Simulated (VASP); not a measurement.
# BN: band gap with a hybrid functional, by functional

BN, F-43m (no. 216), 2 atoms in the cell.

| Functional | Gap, path and mesh (eV) | Direct gap, path and mesh (eV) | Gap on the mesh (eV) | Direct gap at Γ (eV) | Time (s) |
|---|---|---|---|---|---|
| hybrid, GGA = PE LMODELHF = True AEXX = 0.02 BEXX = 1.0 HFSCREEN = 1.2 | 5.29 | 10.26 | 5.29 | 10.26 | 360 |
| hybrid, GGA = PE LMODELHF = True AEXX = 0.1 BEXX = 1.0 HFSCREEN = 1.2 | 5.91 | 10.95 | 5.91 | 10.95 | 386 |
| hybrid, GGA = PE LMODELHF = True AEXX = 0.2 BEXX = 1.0 HFSCREEN = 1.2 | 6.68 | 11.83 | 6.68 | 11.83 | 351 |
| hybrid, GGA = PE LMODELHF = True AEXX = 0.35 BEXX = 1.0 HFSCREEN = 1.2 | 7.85 | 13.16 | 7.85 | 13.16 | 400 |
| hybrid, GGA = PE LMODELHF = True AEXX = 0.5 BEXX = 1.0 HFSCREEN = 1.2 | 9.04 | 14.51 | 9.04 | 14.51 | 430 |

## Input of the first row

INCAR.step1:
```
SYSTEM = BN
PREC     = Accurate       ! precision mode
ENCUT    = 450            ! plane-wave cutoff, eV
EDIFF    = 1E-5           ! SCF threshold, eV
ISMEAR   = 0              ! smearing method
SIGMA    = 0.02           ! smearing width, eV
LREAL    = .FALSE.        ! projectors in reciprocal space
LASPH    = .TRUE.         ! aspherical terms in the spheres
GGA_COMPAT= .FALSE.      
ALGO     = Normal         ! electronic algorithm
NELM     = 150            ! most SCF steps
ISIF     = 2              ! what is computed and relaxed
LWAVE    = .TRUE.         ! write WAVECAR
LCHARG   = .FALSE.        ! write CHGCAR
GGA      = PE             ! functional
NBANDS   = 11             ! bands
KPAR     = 4             
```

INCAR.step2, as INCAR.step1 but for:
```
- EDIFF = 1E-5
- LWAVE = .TRUE.
+ EDIFF = 1E-6
+ LWAVE = .FALSE.
+ ISTART = 1
+ LHFCALC = .TRUE.
+ LMODELHF = .TRUE.
+ AEXX = 0.02
+ BEXX = 1.0
+ HFSCREEN = 1.2
+ PRECFOCK = Fast
+ HFRCUT = -1
```

KPOINTS:
```
k-points
0
Gamma
  8 8 8
```

KPOINTS_OPT:
```
path GXWKGLUWLK,UX
4
line-mode
reciprocal
 0.0000000000  0.0000000000  0.0000000000  G
 0.5000000000  0.0000000000  0.5000000000  X

 0.5000000000  0.0000000000  0.5000000000  X
 0.5000000000  0.2500000000  0.7500000000  W

 0.5000000000  0.2500000000  0.7500000000  W
 0.3750000000  0.3750000000  0.7500000000  K

 0.3750000000  0.3750000000  0.7500000000  K
 0.0000000000  0.0000000000  0.0000000000  G

 0.0000000000  0.0000000000  0.0000000000  G
 0.5000000000  0.5000000000  0.5000000000  L

 0.5000000000  0.5000000000  0.5000000000  L
 0.6250000000  0.2500000000  0.6250000000  U

 0.6250000000  0.2500000000  0.6250000000  U
 0.5000000000  0.2500000000  0.7500000000  W

 0.5000000000  0.2500000000  0.7500000000  W
 0.5000000000  0.5000000000  0.5000000000  L

 0.5000000000  0.5000000000  0.5000000000  L
 0.3750000000  0.3750000000  0.7500000000  K

 0.6250000000  0.2500000000  0.6250000000  U
 0.5000000000  0.0000000000  0.5000000000  X
```

POSCAR:
```
BN
1.0
    0.0000000000      1.8130010000      1.8130010000
    1.8130010000      0.0000000000      1.8130010000
    1.8130010000      1.8130010000      0.0000000000
N B
1 1
Direct
    0.2500000000      0.2500000000      0.2500000000
    0.0000000000      0.0000000000      0.0000000000
```

Commands (each step's output is kept before the next begins):
```
cat potpaw_PBE.64/N/POTCAR potpaw_PBE.64/B/POTCAR > POTCAR
cp INCAR.step1 INCAR
mpirun -np 4 vasp_std > vasp.out
cp INCAR.step2 INCAR
mpirun -np 4 vasp_std > vasp.out
```

Changes of the last row against the first:
```
(step 2)
- AEXX = 0.02
+ AEXX = 0.5
```

VASP 6.6.1 took 360 s on 4 cores (Intel Xeon Platinum 8259CL @ 2.50GHz (Skylake/Cascade Lake)), a shared host.
